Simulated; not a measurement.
# Calculated ¹¹⁵In nuclear quadrupole resonance for InP3 at a changed volume

Cell: an entry of the Crystallography Open Database (COD), relaxed with PBE at fixed cell and then changed (volume scaled by 1.02, ions relaxed).

Space group R-3m:H (No. 166); a = 7.4983, c = 9.9505 Å, γ = 120.00°.

| site | Wyckoff | site symmetry | x | y | z |
| --- | --- | --- | --- | --- | --- |
| In | 6c | 3m | 0.0000 | 0.0000 | 0.2740 |
| P | 18h | .m | 0.1849 | 0.8151 | 0.6115 |

One atom of each set is listed; the run and its k-mesh use a cell of 8 atoms with edges of 5.45, 5.45, 5.45 Å.

Method: Kohn–Sham DFT, PBE, plane waves and PAW, scalar-relativistic, 420 eV cutoff, Γ-centred 9×9×9 k-points, Fermi–Dirac smearing 0.05 eV.

¹¹⁵In: I = 9/2, Q = 772.0 mb (year-2017 value). Static lattice, zero field.

Task: The simulated lines lie at 4.34, 8.68, 13.0, 17.4 MHz. What are |C_Q|, η and |V_zz| at In?

Result: For I = 9/2 and η = 0 the lines are |C_Q|/24 times 1, 2, 3 and 4; η shifts the lowest up most. Here |C_Q| = 104 MHz, η = 0.00 and |V_zz| = 5.58 × 10²¹ V/m². The calculation gives V_zz positive; the lines don't show the sign. The site has 6 P at 2.66–2.91 Å.

An axis of threefold or higher order runs through In, so V_zz lies along it and η is zero.

The run finds no gap above 0.1 eV (a metal, or nearly one), so the gradients can move by 10 % or more with the k-mesh. Without spin–orbit coupling (the program notes it for In) the gradients can shift by some per cent, and by up to a factor of two, as the program warns.

The relaxation (3 steps) took 51 s of wall time (51 s of CPU time) and 0.78 GiB at its peak, on 1 thread of Intel Xeon Platinum 8488C (Sapphire Rapids) (x86_64; 16 cores open to the job, memory cap 3.0 GiB, no GPU), a shared host with a load of 0.3 a core.
